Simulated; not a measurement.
Two free-standing sheets computed with a PAW code: AgF (honeycomb monolayer, relaxed with r2SCAN, a = 3.869 Å); PtTe2 (1T monolayer, relaxed with r2SCAN, a = 3.983 Å). These are one-electron levels of isolated sheets against the vacuum level; interface dipoles and quasiparticle corrections are left out. All cells are non-magnetic, without nuclear motion, and some may be hypothetical.

```json
{"level": "PBE", "AgF valence top (eV)": "-5.16", "AgF conduction bottom (eV)": "-4.11", "PtTe2 valence top (eV)": "-4.70", "PtTe2 conduction bottom (eV)": "-3.99"}
{"level": "r2SCAN", "AgF valence top (eV)": "-5.33", "AgF conduction bottom (eV)": "-3.84", "PtTe2 valence top (eV)": "-4.93", "PtTe2 conduction bottom (eV)": "-4.07"}
{"level": "HSE06", "AgF valence top (eV)": "-6.20", "AgF conduction bottom (eV)": "-3.35", "PtTe2 valence top (eV)": "-5.05", "PtTe2 conduction bottom (eV)": "-3.94"}
{"level": "HSE06+SOC", "AgF valence top (eV)": "-6.04", "AgF conduction bottom (eV)": "-3.35", "PtTe2 valence top (eV)": "-4.61", "PtTe2 conduction bottom (eV)": "-3.92"}
{"level": "PBE0", "AgF valence top (eV)": "-6.60", "AgF conduction bottom (eV)": "-2.99", "PtTe2 valence top (eV)": "-5.35", "PtTe2 conduction bottom (eV)": "-3.63"}
```

**Work out the band offsets of the pair with HSE06+SOC.** Valence offset: -4.61 − (-6.04) = 1.43 eV, with PtTe2 on top. Conduction offset: |-3.35 − (-3.92)| = 0.57 eV, with PtTe2 lower.

**Which type of alignment is that, and where do carriers collect?** Type I: both edges of PtTe2 lie inside the gap of AgF, so electrons and holes collect in PtTe2. The levels disagree: PBE type II, r2SCAN type I, HSE06 type I, HSE06+SOC type I, PBE0 type I.

**What is the lattice mismatch?** (3.983 − 3.869)/3.869 = +2.9 %, so a stack forms a moiré pattern or strains both layers.

**Do the edges of PtTe2 straddle the water redox levels at pH 0, −4.44 and −5.67 eV?** The conduction bottom, -3.92 eV, lies 0.52 eV above H⁺/H₂, and the valence top, -4.61 eV, 1.06 eV above O₂/H₂O: no.

Only the levels marked +SOC include spin-orbit coupling.

Where an edge lies off the special points, it is a point of the mesh or the k point where a search put PBE's edge or least direct gap, reused for the other functionals, whose own edges may lie a little apart; PBE's own value is read along its path and can be a few hundredths of an eV high.

The meshes of the hybrids are coarse, so their gaps aren't converged to the digits shown.

For some runs the program warns that the potential is rough where the density is thin, which bears on empty states near the vacuum.

Cost: 14 timed runs behind this (inputs of 2 to 3 atoms) took 6.4 s to 1.9 min of wall time each (median 28 s), on 2 threads of AMD EPYC 7R13 (Zen 3), plus one NVIDIA H100 GPU for 10 of the runs. Among them: PBE band structure (2 runs), 6.4 to 9.2 s each on 2 threads; r2SCAN single point (2 runs), 12 to 17 s each on 2 threads; r2SCAN relaxation (2 runs), 20 to 30 s each on one NVIDIA H100 GPU, with 2 threads; PBE relaxation (2 runs), 19 s to 1.8 min each on one NVIDIA H100 GPU, with 2 threads; HSE06 single point (2 runs), 26 s to 1.7 min each on one NVIDIA H100 GPU, with 2 threads; PBE0 single point (2 runs), 48 to 97 s each on one NVIDIA H100 GPU, with 2 threads. This isn't a like-for-like benchmark. The hosts were shared with other jobs. The program was a development build.
